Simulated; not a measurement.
Here is a calculation.

The input input.yaml:

```yaml
crystal:
  lattice:
    - [3.38139041, 0.0, 0.0]
    - [0.0, 3.38139041, 0.0]
    - [0.0, 0.0, 3.38139041]
  atoms:
    - { symbol: Hg, position: [0.5, 0.5, 0.5] }
    - { symbol: O, position: [0.0, 0.0, 0.0] }
hamiltonian:
  xc: pbesol
  pseudopotentials: { kind: paw }
kpoints:
  mp_grid: { grid: [8, 8, 8] }
scf:
  occupations: { method: fermi_dirac, width: 0.05 }
output:
  forces: true
  stress: true
  eigenvalues: true
  write_density: true
  write_potential: true
  elf: true
  volumetric_format: npy
relax:
  f_tol: 0.01
  max_steps: 40
  cell: { stress_tol: 0.05 }
```

Potentials or basis: built-in PAW.

Run with:

```bash
$ dft run input.yaml --threads 2 --pin off --max-ram 5632MiB --backend cpu --events-out ev --progress --plain --runs-dir out
```

Question: Estimate the band gap on the k mesh.

Answer: None (metal or under the smearing width).

Question: Estimate the space group after relaxing (to 0.05 Å).

Answer: Pm-3m (No. 221).

Question: Estimate the relaxed volume.

Answer: 13.00 Å³/atom.

Question: Predict the relaxed cell.

Answer: a = 2.963 Å, b = 2.963 Å, c = 2.963 Å, α = 90.00°, β = 90.00°, γ = 90.00°.

Step by step:
```csv
step,energy change (eV),largest force (eV/Å),volume (Å³)
1,0.0000,0.0000,38.66
2,-0.6689,0.0000,33.28
3,-1.1377,0.0000,28.42
4,-1.2193,0.0000,25.60
5,-1.2222,0.0000,26.10
6,-1.2146,0.0000,26.10
7,-1.2150,0.0000,26.01
8,-1.2147,0.0000,26.01
```

Caveat: the volume moved by over 15 %; the plane-wave basis is chosen anew once the cell has moved, so the energies of steps on either side of that aren't comparable; the pressure holds a Pulay correction of +0.5 GPa for the finite cutoff; the PAW data sets come from PBE, with cores solved anew for the run's functional, which leaves a small shift of forces and pressure. The run has no spin-orbit coupling, so splittings on Hg are missing.

Time and hardware: the PBEsol cell relaxation behind this (2 atoms in its input) took 4.8 s (wall time) on 2 threads of Arm Neoverse V2, with a peak memory of 0.3 GiB. The host was shared, and the program was a development build.
